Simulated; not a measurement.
**ZrSi: from a first guess to the relaxed zincblende type**

First guess:

```yaml
crystal:
  lattice:
    - [0.00000, 3.09573, 3.09573]
    - [3.09573, 0.00000, 3.09573]
    - [3.09573, 3.09573, 0.00000]
  atoms:
    - { symbol: Zr, position: [0.00000, 0.00000, 0.00000] }
    - { symbol: Si, position: [0.25000, 0.25000, 0.25000] }
```

Computed with an electronic-structure code, DFT, PBE, PAW with the program's default frozen-core files, scalar-relativistic.

Cell and atoms relax within the symmetry of the start on a 10×10×10 k mesh with 0.03 eV Fermi–Dirac smearing.

The start is built from a prototype, known or not as a phase of this compound; the cutoff is 420 eV.

Question: What is the pressure of the first guess?

Answer: -2.85 GPa.

Question: What does it relax to?

Answer: a = 6.086 Å, b = 6.086 Å, c = 6.086 Å, α = 90.00°, β = 90.00°, γ = 90.00° (conventional cell), 28.18 Å³ per atom:
```cif
data_structure
_symmetry_space_group_name_H-M 'F-43m'
_symmetry_Int_Tables_number 216
_cell_length_a 6.0864
_cell_length_b 6.0864
_cell_length_c 6.0864
_cell_angle_alpha 90.000
_cell_angle_beta 90.000
_cell_angle_gamma 90.000
_cell_volume 225.47
loop_
_atom_site_label
_atom_site_type_symbol
_atom_site_symmetry_multiplicity
_atom_site_Wyckoff_symbol
_atom_site_fract_x
_atom_site_fract_y
_atom_site_fract_z
_atom_site_occupancy
Zr1 Zr 4 a 0.00000 0.00000 0.00000 1
Si1 Si 4 d 0.25000 0.25000 0.75000 1
```

Question: How much energy does the relaxation release?

Answer: 14 meV/atom.

The run behind this (2 atoms in its input) took 16 s of wall time on one thread of Arm Neoverse V1. Command: `dft run input.yaml --threads 1 --pin off --max-ram 2048MiB --backend cpu --events-out ev --progress --plain --runs-dir out`. The host was shared, and the program was a development build.
